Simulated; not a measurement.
Wurtzite LiCl, relaxed with r2SCAN, was run under altered settings. All numbers are computed, without spin polarisation but where a row says otherwise.

```
CELL_PARAMETERS angstrom
3.89418 0.00000 0.00000
-1.94709 3.37246 0.00000
0.00000 0.00000 6.22446
ATOMIC_POSITIONS crystal
Li 0.33333 0.66667 0.99687
Li 0.66667 0.33333 0.49687
Cl 0.33333 0.66667 0.37813
Cl 0.66667 0.33333 0.87813
```

The base run's other keys:
```yaml
kpoints:
  mp_grid: { grid: [6, 6, 4] }
hamiltonian:
  xc: pbe
scf:
  occupations: { method: fixed }
  n_extra_bands: 5
```

It takes 6 iterations with 1617 plane waves at 420 eV and 21 k points, and leaves a mean stress of +0.69 GPa. The gap over this mesh is 6.020 eV. It ran on 4 threads of Arm Neoverse N1 (shared host).

Outcomes, with energy and stress as changes against the base:
```tsv
setting	outcome	ΔF (meV/atom)	Δ mean stress (GPa)	gap on the mesh (eV)	iterations	wall time
basis.xc_grid: 3	converged	0.0	0.00	6.020	6	1.3 s
scf.eigensolver.kind: dense	cut off	–	–	–	2	66 s
scf.occupations: cold 0.05	converged	0.0	0.00	6.020	6	1.2 s
scf.occupations: gaussian 0.05	converged	0.0	0.00	6.020	6	1.2 s
kpoints.mp_grid.grid: [4, 4, 4]	converged	+0.3	+0.01	6.020	6	0.81 s
scf.occupations: cold 0.2	converged	0.0	0.00	6.020	6	1.2 s
basis.ecutrho_ratio: 12	converged	0.0	0.00	6.020	6	1.5 s
basis.ecutrho_ratio: 8	converged	0.0	0.00	6.020	6	1.4 s
scf.occupations: methfessel_paxton 0.5	converged	0.0	0.00	6.020	6	1.2 s
scf.mixing.beta: 0.05	converged	0.0	0.00	6.020	10	1.5 s
scf.convergence.dr2_threshold: 0.0001	converged, warned	0.0	0.0	6.020	6	1.4 s
scf.occupations: fermi_dirac 0.2	converged	0.0	0.00	6.020	6	1.2 s
scf.occupations: cold 1.5	converged	0.0	0.00	6.020	10	1.6 s
```
A dash marks a value that wasn't obtained or can't be compared. «Cut off» means the job's short time limit, which needn't be the setting's fault. Stress is positive in compression. The base took 1.2 s.

- scf.eigensolver.kind: dense. The run had no result when its short time limit came, after 2 iterations (the base needs 6).
- scf.convergence.dr2_threshold: 0.0001. It converges in 6 iterations, as the base does. Even so loose a threshold leaves the results unchanged here, which can't be counted on. Warned: force scf threshold loose, stress scf threshold loose.

Within 1 meV an atom, 0.1 GPa and 0.005 eV of the base stay: basis.xc_grid: 3; scf.occupations: cold 0.05; scf.occupations: gaussian 0.05; kpoints.mp_grid.grid: [4, 4, 4]; scf.occupations: cold 0.2; basis.ecutrho_ratio: 12; basis.ecutrho_ratio: 8; scf.occupations: methfessel_paxton 0.5; scf.mixing.beta: 0.05; scf.convergence.dr2_threshold: 0.0001; scf.occupations: fermi_dirac 0.2; scf.occupations: cold 1.5.
